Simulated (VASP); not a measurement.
# KF: G0W0 on PBE, by tags set and frequency points

KF, Pm-3m (no. 221), 2 atoms in the cell. PBE, GW; PAW potentials K_sv_GW, F_GW (PBE set).

| Tags set | Frequency points | Quasiparticle gap on the mesh (eV) | Gap of the starting point on the mesh (eV) | Quasiparticle gap at the zone centre (eV) | Starting gap at the zone centre (eV) | Correction of the gap between the band edges on the mesh (eV) |
|---|---|---|---|---|---|---|
| NOMEGA = 48, OMEGAMAX left out | 48 | 9.73 | 6.26 | 9.79 | 6.32 | 3.46 |
| NOMEGA = 48, OMEGAMAX = 30 | 48 | 9.74 | 6.26 | 9.80 | 6.32 | 3.48 |
| NOMEGA = 96, OMEGAMAX left out | 96 | 9.74 | 6.26 | 9.80 | 6.32 | 3.48 |
| NOMEGA = 96, OMEGAMAX = 30 | 96 | 9.73 | 6.26 | 9.79 | 6.32 | 3.46 |
| NOMEGA = 96, OMEGAMAX = 20 | 96 | 9.74 | 6.26 | 9.80 | 6.32 | 3.48 |
| NOMEGA = 96, OMEGAMAX = 60 | 96 | 9.74 | 6.26 | 9.80 | 6.32 | 3.47 |
| NOMEGA = 200, OMEGAMAX left out | 200 | 9.81 | 6.26 | 9.87 | 6.32 | 3.54 |
| NOMEGA = 200, OMEGAMAX = 30 | 200 | 9.76 | 6.26 | 9.81 | 6.32 | 3.49 |

Limits: this is another structure than the stable one of the compound; the gaps are those between levels on the mesh, so a band edge that lies off it isn't seen.

## Input of the first row

INCAR.step1:
```
SYSTEM = KF
PREC     = Accurate       ! precision mode
ENCUT    = 600            ! plane-wave cutoff, eV
ISMEAR   = 0              ! smearing method
SIGMA    = 0.05           ! smearing width, eV
LASPH    = .TRUE.         ! aspherical terms in the spheres
LREAL    = .FALSE.        ! projectors in reciprocal space
GGA      = PE             ! functional
ALGO     = Normal         ! electronic algorithm
EDIFF    = 1E-8           ! SCF threshold, eV
NELM     = 150            ! most SCF steps
LWAVE    = .TRUE.         ! write WAVECAR
LCHARG   = .FALSE.        ! write CHGCAR
KPAR     = 4             
```

INCAR.step2, as INCAR.step1 but for:
```
- ALGO = Normal
- NELM = 150
+ ALGO = Exact
+ NELM = 1
+ ISTART = 1
+ NBANDS = 164
+ LOPTICS = .TRUE.
```

INCAR.step3, as INCAR.step2 but for:
```
- ALGO = Exact
- NELM = 1
- EDIFF = 1E-8
- LWAVE = .TRUE.
- LOPTICS = .TRUE.
+ ALGO = EVGW0
+ NBANDSGW = 12
+ ENCUTGW = 160
+ NOMEGA = 48
+ PRECFOCK = Fast
+ LWAVE = .FALSE.
+ NELMGW = 1
```

KPOINTS:
```
k-points
0
Gamma
  4 4 4
```

POSCAR:
```
KF
1.0
    3.2589550000      0.0000000000      0.0000000000
    0.0000000000      3.2589550000      0.0000000000
    0.0000000000      0.0000000000      3.2589550000
K F
1 1
Direct
    0.0000000000      0.0000000000      0.0000000000
    0.5000000000      0.5000000000      0.5000000000
```

Commands (each step's output is kept before the next begins):
```
cat potpaw_PBE.64/K_sv_GW/POTCAR potpaw_PBE.64/F_GW/POTCAR > POTCAR
cp INCAR.step1 INCAR
mpirun -np 4 vasp_std > vasp.out
cp INCAR.step2 INCAR
mpirun -np 4 vasp_std > vasp.out
cp INCAR.step3 INCAR
mpirun -np 4 vasp_std > vasp.out
```

Changes of the last row against the first:
```
(step 3)
- NOMEGA = 48
+ NOMEGA = 200
+ OMEGAMAX = 30
```

VASP 6.6.1 took 46 s on 4 cores (Intel Xeon Platinum 8488C (Sapphire Rapids)), a shared host.
